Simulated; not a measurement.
**Pressure against volume in ZnO**

The structure comes from a generated guess, relaxed at this level; another structure or a mixture of phases may lie lower.

All numbers below come from DFT PBE, scalar-relativistic, plane waves, PAW. The final run on the 8-atom cell used 420 eV, a Γ-centred 8×8×8 mesh, 0.02 eV smearing and no spin polarisation.

```yaml
crystal:
  lattice:
    - [-3.23128, 3.23128, 2.64307]
    - [3.23128, -3.23128, 2.64307]
    - [3.23128, 3.23128, -2.64307]
  atoms:
    - { symbol: Zn, position: [0.41044, 0.91044, 0.19840] }
    - { symbol: Zn, position: [0.71205, 0.21205, 0.80160] }
    - { symbol: Zn, position: [0.91044, 0.71205, 0.50000] }
    - { symbol: Zn, position: [0.21205, 0.41044, 0.50000] }
    - { symbol: O, position: [0.28869, 0.08958, 0.50000] }
    - { symbol: O, position: [0.58958, 0.78869, 0.50000] }
    - { symbol: O, position: [0.78869, 0.28869, 0.19911] }
    - { symbol: O, position: [0.08958, 0.58958, 0.80090] }
```

The cell was set to several volumes, with shape and atoms relaxed at each where symmetry leaves them free. Pressure is positive in compression, and energies count from the lowest row.

| row | V (Å³/atom) | P (GPa) | ΔE (meV/atom) | gap on mesh (eV) |
| --- | --- | --- | --- | --- |
| 1 | 12.143 | 19.32 | 89.0 | 1.12 |
| 2 | 12.557 | 13.24 | 47.1 | 1.07 |
| 3 | 12.970 | ? | ? | ? |
| 4 | 13.384 | 3.72 | 4.7 | 0.98 |
| 5 | 13.798 | 0.00 | 0.0 | 0.94 |
| 6 | 14.212 | -3.15 | 4.2 | 0.89 |
| 7 | 14.626 | -5.82 | 15.9 | 0.84 |
| 8 | 15.178 | -8.76 | 41.2 | 0.78 |

Question: Find B = −V·ΔP/ΔV from rows 4 and 6 and from rows 1 and 2, and from the two its slope B′ and its value B0 at zero pressure.

Answer: Rows 4 and 6 give −(13.384 + 14.212)/2 × (-3.15 − (3.72))/(14.212 − 13.384) = 114.5 GPa at a mean pressure of 0.29 GPa. Rows 1 and 2 give −(12.143 + 12.557)/2 × (13.24 − (19.32))/(12.557 − 12.143) = 181.4 GPa at a mean pressure of 16.28 GPa. So B′ = (181.4 − 114.5)/(16.28 − (0.29)) = 4.18 and B0 = 114.5 − 4.18 × (0.29) = 113.3 GPa. A third-order Birch–Murnaghan fit to all the energies gives B0 = 113.7 GPa and B′ = 4.4.

Question: Estimate the pressure and energy of row 3.

Answer: From row 5, V0 = 13.798 × (1 + (0.00)/113.3) = 13.798 Å³/atom. Murnaghan's form P = (B0/B′)·[(V0/V)^B′ − 1] gives (113.3/4.18) × [(13.798/12.970)^4.18 − 1] = 8.00 GPa; the computed pressure is 8.09 GPa, so the estimate is off by -0.09 GPa. The work of compression from row 4, with the mean of the two pressures, gives ΔE = 4.7 + (8.00 + 3.72)/2 × (13.384 − 12.970)/160.2 × 1000 = 19.8 meV/atom (1 eV/Å³ = 160.2 GPa); the computed value is 19.8 meV/atom.

Question: Fit the gap against pressure through the other rows and estimate it at the computed pressure of row 3.

Answer: Over the 7 rows the mean pressure is 2.6500 GPa and the mean gap is 0.946 eV. The sums of products of deviations are S_xx = 633.8 and S_xy = 7.383, so the slope is 7.383/633.8 = 0.01165 (r = 0.98, rms misfit 0.02 eV). At 8.09 GPa the line gives 0.946 + (0.01165) × (8.09 − 2.6500) = 1.01 eV. The computed value is 1.03 eV, so the line is off by -0.02 eV, no more than the largest miss among the fitted rows (0.03 eV).

Kohn–Sham gaps at this level usually fall short of measured ones. All volumes keep the k mesh of the relaxed cell. A later test with randomly moved atoms came back to the same energy, though modes that don't fit the test's cell weren't probed.

Wall times with 8 atoms in the input, where recorded: PBE cell relaxation, 17 s; PBE fixed-volume relaxation (7 runs), 20 to 28 s each. They ran on 4 threads of Arm Neoverse V2. Launch command: `dft run input.yaml --threads 4 --pin off --max-ram 8192MiB --backend cpu --events-out ev --progress --plain --runs-dir out`. The times give a sense of scale, and aren't a controlled comparison. The hosts were shared with other jobs. The program was a development build.
